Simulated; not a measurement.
**Calculated with an electronic-structure code: Mn3AlN, single run**

The command:

```bash
dft run input.yaml --threads 1 --pin off --max-ram 2560MiB --backend cpu --events-out ev --progress --plain --runs-dir out
```

input.yaml:

```yaml
crystal:
  lattice:
    - [3.968884, 0.0, 0.0]
    - [0.0, 3.968884, 0.0]
    - [0.0, 0.0, 3.968884]
  atoms:
    - { symbol: Al, position: [0.0, 0.0, 0.0] }
    - { symbol: Mn, position: [0.0, 0.5, 0.5] }
    - { symbol: Mn, position: [0.5, 0.0, 0.5] }
    - { symbol: Mn, position: [0.5, 0.5, 0.0] }
    - { symbol: "N", position: [0.5, 0.5, 0.5] }
  symmetry: { tolerance: 0.0003 }
kpoints:
  mp_grid: { grid: [5, 5, 5], shift: [0, 0, 0] }
magnetization:
  spin_polarized: false
scf:
  occupations: { method: fermi_dirac }
  algorithm: density_mixing
hamiltonian:
  pseudopotentials: { kind: paw }
  xc: pbe
  dispersion: d4
basis:
  ecutwfc: 420
output:
  forces: true
  stress: true
  eigenvalues: true
  write_density: true
  write_potential: true
  elf: true
  volumetric_format: npy
```

Origin of the cell: a known structure type with other elements, at an estimated volume, so it need not be a known compound.

The smearing width isn't typed, so it takes its default of 0.1 eV.

Output (shortened):

```
Pseudopotentials: kind: paw
Pseudopotential: Al, paw, valence charge 3, recommended cutoff 420 eV (normal), Al.paw
Pseudopotential: Mn, paw, valence charge 15, recommended cutoff 420 eV (normal), Mn.paw
Pseudopotential: N, paw, valence charge 5, recommended cutoff 420 eV (normal), N.paw
Functional definition: PBE
  exchange = pbe_x(kappa = kappa, mu = beta*pi^2/3)
  correlation = pbe_c(beta = beta)
Crystal: 5 atoms, lattice volume = 62.518 Å³
Basis set: ecut = 420 eV, 1213 PW (Γ), exchange–correlation on 54×54×54 points (8 copies of the dense FFT grid, shifted against one another)
Bands: 32, of which v1, the nominal top of the filled ones, is band 27 counted from 1 (26 counted from 0)
Symmetry: 48 space group operations
Space group: Pm-3m (ITA 221), of the structure as read, at distance tolerance 1.2e-3 Å
[… 7 lines left out …]
Initial density: superposition of atomic densities (neutral atoms: chi_scale 0, normalization atom), corrected by the library's trained network
Functional: x = pbe(κ = 0.804, μ = 0.219515), c = pbe(β = 0.066725)
SCF iter   1: F=—  HF=-12620.216915 eV  Δρ=6.14e-3  dr2=5.81e-3
SCF iter   2: F=—  HF=-12620.216097 eV  Δρ=2.18e-3  dr2=4.99e-4
SCF iter   3: F=—  HF=-12620.216365 eV  Δρ=9.00e-4  dr2=1.10e-4
SCF iter   4: F=—  HF=-12620.216417 eV  Δρ=1.96e-4  dr2=1.39e-5
SCF iter   5: F=—  HF=-12620.216714 eV  Δρ=5.87e-5  dr2=1.79e-6
SCF iter   6: F=—  HF=-12620.216714 eV  Δρ=1.39e-5  dr2=1.28e-7
SCF iter   7: F=-12620.216714 eV  HF=-12620.216714 eV  Δρ=3.45e-6  dr2=4.42e-9
SCF 1 converged in 7 iterations: F = -12620.216714 eV  dr2 = 4.42e-9
SCF converged after 7 iterations
Free energy (F): -12620.216714 eV
Harris-Foulkes:  -12620.216714 eV  (|F-HF|=2.26e-9)
Internal energy: -12619.908515 eV  (E = F + TS)
E sigma→0 (E₀):  -12620.062614 eV
Entropy (-TS):   -0.308199 eV (-61.640 meV/atom)
Fermi energy:    13.375405 eV
--- Per-component energies (eV) ---
  E_band       = -736.091638
  E_kinetic    = 1066.741227
  E_local      = -6970.049007  (includes V_loc(G=0)·N_el)
  E_nonlocal   = 774.687426
  E_hartree    = 2924.058384
  E_xc         = -438.993157
  E_vxc        = -539.623349  (∫ρ·V_xc dr)
  E_paw        = -4491.658335  (= ΣΔE_a)
  E_vpaw       = -915.964365  (= ΣTr[D̂ρ^β])
  E_aug_tail   = 0.000063  (compensation charges beyond the density's cutoff)
  E_ewald      = -5483.120790
  E_disp       = -1.574327  (pairwise vdW)
  E_smearing   = -0.308199  (= −TS)
  Σ components = -12620.216714   (vs F -12620.216714, Δ=0.00e0)
--- Forces (eV/Å), atoms counted from 1 ---
  atom   1  Al    -0.000000     0.000000    -0.000000
  atom   2  Mn     0.000000    -0.000000    -0.000000
  atom   3  Mn     0.000000    -0.000000     0.000000
  atom   4  Mn     0.000000     0.000000    -0.000000
  atom   5  N      0.000000    -0.000000    -0.000000
  max |Σ_I F_I| component: 0.0 eV/Å
--- Stress (GPa, compression-positive) ---
      -32.628253       0.000000       0.000000
       -0.000000     -32.628253       0.000000
       -0.000000       0.000000     -32.628253
  P = ⅓ Tr σ = -32.6283 GPa (-326.283 kbar)
```

Caveats: no spin polarisation, so a magnetic state may lie lower; the given cell is far from equilibrium, with atoms too close or a volume far off; the k mesh is coarse if the cell is a metal.

The run took 2.5 s of wall time on 1 CPU thread(s) of a shared host, from the program's own first density.
